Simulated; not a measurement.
## Which arrangement of a defect in spinel ZnAl2O4 is lowest?

Calculated with an electronic-structure code (density functional theory, PAW, plane waves); no spin–orbit coupling unless a column names it. Supercell Zn8Al14O32Ga2, charge 0, a = 8.091 Å, b = 8.091 Å, c = 8.091 Å, α = 90.00°, β = 90.00°, γ = 90.00°, the single k point (¼, ¼, ¼) without its symmetry partners. All starts hold the same atoms, so total energies compare directly. Each was relaxed with PBEsol in a fixed cell; other functionals are single points on PBEsol atoms.

Starts (places in fractions of the cell):
- start 1: Ga started on an Al site and Ga started on an Al site, 2.86 Å apart on the ideal sites at (0.500, 0.500, 0.500; 0.250, 0.250, 0.500)
- start 2: Ga started on an Al site and Ga started on an Al site, 4.95 Å apart on the ideal sites at (0.500, 0.500, 0.500; 0.750, 0.250, 0.000)
- start 3: Ga started on an Al site and Ga started on an Al site, 5.72 Å apart on the ideal sites at (0.500, 0.500, 0.500; 0.500, 0.000, 0.000)

Task: Which start is likely to end lowest, and by about how much?

Result: PBEsol: start 2, by 0.01 eV over the next; r²SCAN: start 2, by 0.01 eV over the next; HSE06: start 2, by 0.02 eV over the next.

| start | PBEsol energy above the lowest (eV) | r²SCAN energy above the lowest (eV) | HSE06 energy above the lowest (eV) | moment (μB; PBEsol, HSE06) | nearest atoms at the end (Å) |
| --- | --- | --- | --- | --- | --- |
| start 1 | 0.01 | 0.01 | 0.02 | 0 (no spin) | O 1.97, O 1.97, O 1.97, O 1.97 |
| start 2 | 0.00 | 0.00 | 0.00 | 0 (no spin) | O 1.98, O 1.98, O 1.98, O 1.98 |
| start 3 | 0.02 | 0.02 | 0.02 | 0 (no spin) | O 1.97, O 1.97, O 1.97, O 1.97 |

The functionals agree on the lowest. The two lowest structures lie within 0.02 eV by HSE06, inside the errors of such a cell. By HSE06, against the pair started farthest apart (start 3), the nearest (start 1) lies 0.01 eV lower, and the lowest (start 2) binds by 0.02 eV; the far pair isn't yet free of its partner and images.

Nearest atoms count from the first placed atom, else from the first vacant site. Each end is a point of small forces, not tested as a minimum, and a lower structure may exist that no start reached.

Wall-clock times with 56 atoms in the input: r2SCAN single point (3 runs), 17 to 18 s each; PBEsol relaxation (3 runs), 18 to 22 s each; HSE06 single point (3 runs), 93 s to 1.7 min each. They ran on 7 threads of Arm Neoverse V2. Launch command: `dft run in.yaml --threads 7 --pin off --max-ram 13300MiB --runs-dir r --events-out ev --progress --plain`. This isn't a like-for-like benchmark. The hosts were shared, so the times are rough. The program was a development build.
